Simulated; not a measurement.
The guess for ZrInSe3 was proposed by analogy with related compounds (R3m, No. 160). Its size is a guess.

Space group R3m:H (No. 160). a = 3.900 Å, b = 3.900 Å, c = 28.500 Å, α = 90.00°, β = 90.00°, γ = 120.00°
```
atom  site  symmetry       x       y       z
  Zr    3a        3m  0.0000  0.0000  0.2824
  In    3a        3m  0.3333  0.6667  0.1422
  Se    3a        3m  0.3333  0.6667  0.2316
  Se    3a        3m  0.6667  0.3333  0.1000
  Se    3a        3m  0.0000  0.0000  0.0000
```

Theory: DFT PBE, scalar-relativistic, plane waves, PAW. Cutoff 420 eV, Gaussian smearing, Γ-centred meshes. Cell and atoms relax first on a coarse mesh, the cell is then made exact in the group found at 0.06 to 0.08 Å, and last on a converged mesh; the steps can't lower the symmetry of their start. No spin polarisation.

A guess keeps its type if space group and coordination stay and the shape of the cell changes little (axis ratios within about 15 %, angles within 6°); the volume may change.

Q: Will the relaxed cell still be of the starting type?

A: It keeps its type. The symmetry stays R3m (No. 160). The volume per atom grows by 12.5 %, from 25.0 to 28.2 Å³. The shortest distance goes from 2.55 Å (In–Se) to 2.64 Å (In–Se). The ratio c/a of the conventional cell changes by a factor of 1.09. Counting neighbours within 15 % of an atom's shortest distance, the start has In 4, Se 3/4, Zr 6 and the end In 4, Se 3/4, Zr 6.

The last run used a 12×12×12 mesh for its 5-atom cell and Gaussian smearing of 0.10 eV. No dispersion correction is applied, so the spacing and binding between layers, chains or molecules are poorly described. An odd number of electrons in the primitive cell allows no gap without spin; a larger cell or a magnetic state could open one. Symmetry constrained the relaxation, so the result can be a saddle point. Another cell of the same search, in R-3, lies 14 meV/atom lower, so this cell isn't the stable form at this level.

In counts of neighbours, a slash parts the counts of unlike sites.

Wall time of the runs, where recorded: PBE single point (5 atoms), 2.6 min; PBE cell relaxation (3 runs, 5 to 10 atoms), 98 s to 20 min each. They ran on one thread of Intel Xeon at 2.5 GHz (Skylake/Cascade Lake). Launch command: `dft run input.yaml --threads 1 --pin off --max-ram 2560MiB --backend cpu --events-out ev --progress --plain --runs-dir out`. This isn't a like-for-like benchmark. The hosts were shared, so the times are rough. The program was a development build.
